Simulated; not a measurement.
La4Hf2O, before and after

This trial cell of La4Hf2O was written down by chemical analogy (P-3m1, No. 164). Its size is a guess.

POSCAR.start

```
La Hf O
1.0
     3.50000    0.00000    0.00000
    -1.75000    3.03109    0.00000
     0.00000    0.00000   15.45000
La Hf O
4 2 1
Direct
  0.66667 0.33333 0.91000
  0.33333 0.66667 0.09000
  0.00000 0.00000 0.73000
  0.00000 0.00000 0.27000
  0.66667 0.33333 0.58000
  0.33333 0.66667 0.42000
  0.00000 0.00000 0.00000
```

These are results of an electronic-structure code, DFT PBE, scalar-relativistic, plane waves, PAW, not measurements. Cutoff 420 eV, Gaussian smearing, Γ-centred meshes. Cell and atoms relax first on a coarse mesh, the cell is then made exact in the group found at 0.06 to 0.08 Å, and last on a converged mesh; the steps can't lower the symmetry of their start. No spin polarisation.

POSCAR.end

```
La Hf O
1.0
     3.51603    0.00000    0.00000
    -1.75802    3.04498    0.00000
     0.00000    0.00000   17.74025
La Hf O
4 2 1
Direct
  0.66667 0.33333 0.91467
  0.33333 0.66667 0.08533
  0.00000 0.00000 0.72190
  0.00000 0.00000 0.27810
  0.66667 0.33333 0.56592
  0.33333 0.66667 0.43408
  0.00000 0.00000 0.00000
```

The symmetry stays P-3m1 (No. 164). The volume per atom grows by 15.9 %, from 23.4 to 27.1 Å³. The shortest distance goes from 2.45 Å (La–O) to 2.53 Å (La–O). The ratio c/a of the conventional cell changes by a factor of 1.14.

```json
{"Volume per atom": "27.13 Å³", "Density": "8.12 g/cm³", "Formation energy": "−0.57 eV/atom", "Gap on the 12×12×2 mesh of the 7-atom cell": "0 eV (a metal)"}
```

Energies over the elements count from the elements' standard structures at the same level (O₂ as a molecule), with no fitted energy shifts.

The last run used Gaussian smearing of 0.10 eV. Spin–orbit coupling, which can matter for Hf, is left out. The cell is a metal run without spin; a magnetic state may lie lower. Symmetry constrained the relaxation, so the result can be a saddle point. Another cell of the same search, in P4/mmm, lies 38 meV/atom lower, so this cell isn't the stable form at this level.

Run times: 3 of the runs behind this (PBE cell relaxation; inputs of 7 atoms) took 36 s to 4.2 min of wall time each, on one thread of Intel Xeon at 2.7 GHz. Launch command: `dft run input.yaml --threads 1 --pin off --max-ram 2560MiB --backend cpu --events-out ev --progress --plain --runs-dir out`. The hosts were shared with other jobs. The program was a development build.
